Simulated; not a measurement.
**What DFT gives for BeBr$_{2}$**

```
Be Br
1.0
     3.62936    0.00000    0.00000
    -1.81468    3.14312    0.00000
     0.00000   -2.09541    5.91739
Be Br
1 2
Direct
  0.00000 0.00000 0.00000
  0.25000 0.50000 0.75000
  0.75000 0.50000 0.25000
```

Single point with PBE, no spin polarisation. Cutoff 420 eV, PAW datasets, 9×9×9 Γ-centred k mesh, fermi-dirac filling (width 0.1 eV).

- Formation energy: -0.65 eV an atom against the elements' usual phases (free molecules for gases, crystals otherwise, with no correction for O₂ or N₂), so it is bound against them; other compounds may still compete. Relaxing would lower it.
- Charges: Bader charges in e: Be +1.58, Br -0.79. In the mean Be gives up most and Br takes most.
- Band edges: Within 0.7 eV of the edges, the states project mainly on Br p (98 %) below the gap and on Be s (57 %) and Br p (23 %) above it.
- Electronic structure: The gap on the k mesh is 3.50 eV; the mesh may miss the band edges, so the true gap of this level can be smaller.
- Stress: The pressure is -4.4 GPa (compression positive), so with the atoms held at these fractions the cell would first shrink; the forces are large, so a full relaxation may end otherwise.

Origin: a known structure type with other elements, at an estimated volume, so it need not be a known compound. Caveats: an odd or shifted mesh can miss the band edges, so this level's true gap may be smaller.

The run behind this (3 atoms in its input) needed 21 s (wall time) on one thread (processor not recorded). The program was a development build.
